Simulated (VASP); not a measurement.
Write the native input for VASP 6.6.1 that does the following.

```
Task                   : single point
Functional             : PBE
Dispersion             : D3(BJ)
Potentials or basis    : VASP PAW PBE potentials, release 64 (Pt, Se)
Cutoff                 : 520 eV
k mesh                 : 9 × 9 × 1
Occupations            : gaussian, width 0.02 eV
Spin                   : no spin polarisation
Dipole correction      : yes
Further INCAR settings : ALGO = Normal; EDIFF = 1e-06; NBANDS = 18
```

The structure of PtSe2 lies in POSCAR:

```
PtSe2
1.0
    3.4885305600      0.0000000000      0.0000000000
   -1.7442652800      3.0211560868      0.0000000000
    0.0000000000      0.0000000000     32.0000000000
Pt Se
1 2
Direct
    0.0000000000      0.0000000000      0.5000000000
    0.3333333333      0.6666666667      0.5462318091
    0.6666666667      0.3333333333      0.4537681909
```

The cell was built by a generator and needn't be a form met in nature.

These files were run (other wordings do the same):

INCAR

```
SYSTEM = PtSe2
PREC = Accurate ; ENCUT = 520
EDIFF = 1E-6 ; ISMEAR = 0
SIGMA = 0.02 ; LREAL = .FALSE.
LASPH = .TRUE. ; NELM = 100
ALGO = Normal ; ISIF = 2
LWAVE = .FALSE. ; LCHARG = .FALSE.
LDIPOL = .TRUE. ; IDIPOL = 3
DIPOL = 0.5 0.5 0.500 ; GGA = PE
IVDW = 12 ; NBANDS = 18
```

KPOINTS

```
Automatic mesh
0
G
  9 9 1
  0 0 0
```

Potentials or basis: VASP PAW PBE potentials, release 64 (Pt, Se).

Run with:

```sh
$ cat potpaw_PBE.64/Pt/POTCAR potpaw_PBE.64/Se/POTCAR > POTCAR
$ mpirun -np 1 vasp_std > vasp.out
```

It gave:

| Quantity | Value |
| --- | --- |
| Largest force | 0.282 eV/Å |
| Band gap on the k mesh | 0.65 eV, indirect (least direct gap 1.09 eV) |
| Dispersion energy per atom | -0.329 eV |

Caveat: spin-orbit coupling is left out, which moves the levels of the heavy elements.

It took 78 s on 1 thread of Intel(R) Xeon(R) 6975P-C (Granite Rapids), with other jobs on the host, peak memory 0.49 GiB.
